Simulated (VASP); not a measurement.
Runs of VASP 6.6.1 on In2SbAs. The structure is trigonal, space group R3m (No. 160). Conventional cell: a = 4.460 Å, b = 4.460 Å, c = 21.885 Å, α = 90.00°, β = 90.00°, γ = 120.00°. Around In (site symmetry 3m) lie 3 As at 2.70 Å and 1 Sb at 2.82 Å. In (site symmetry 3m) is surrounded by 1 As at 2.64 Å and 3 Sb at 2.77 Å. Around Sb (site symmetry 3m) lie 4 In at 2.77 to 2.82 Å. As (site symmetry 3m) is surrounded by 4 In at 2.64 to 2.70 Å. The cell comes from a database or a generator and needn't be the stable form of this composition.

```tsv
task	level	spin	cell	k mesh	cutoff (eV)	grid for exact exchange (PRECFOCK)	screening parameter	pressure (GPa)	largest force (eV/Å)
band structure	HSE06	off	R3m, 31.42 Å³/atom	5 × 5 × 5	520	Fast	0.2 1/A	0.2	0.03
relaxation of cell and atoms	PBEsol	off	relaxed	9 × 9 × 9	600	-	-	0.0	-
band structure	PBEsol	off	R3m, 31.42 Å³/atom	9 × 9 × 9	520	-	-	0.0	-
band structure	PBEsol	non-collinear, zero start, SOC	R3m, 31.42 Å³/atom	9 × 9 × 9	520	-	-	0.0	(a)
```

Alike in all rows: potentials or basis VASP PAW PBE potentials, release 64 (In_d, Sb, As); smearing gaussian 0.02 eV.

Q: Estimate the missing entries.

A: (a) 0.02.

Caveats: the PAW data sets were made with another functional, which shifts forces and pressure a little.

Wall time of the runs with 4 atoms in the input: PBEsol band structure, 70 s; PBEsol cell relaxation, 3.4 min; PBEsol band structure with spin-orbit coupling, 9.4 min; HSE06 band structure, 81 min. They ran on 4 MPI ranks of Intel Xeon 6975P-C (Granite Rapids). Launch command of the longest: `mpirun -np 4 vasp_std > vasp.out`. Each time covers all that its run computed. The hosts were shared with other jobs.
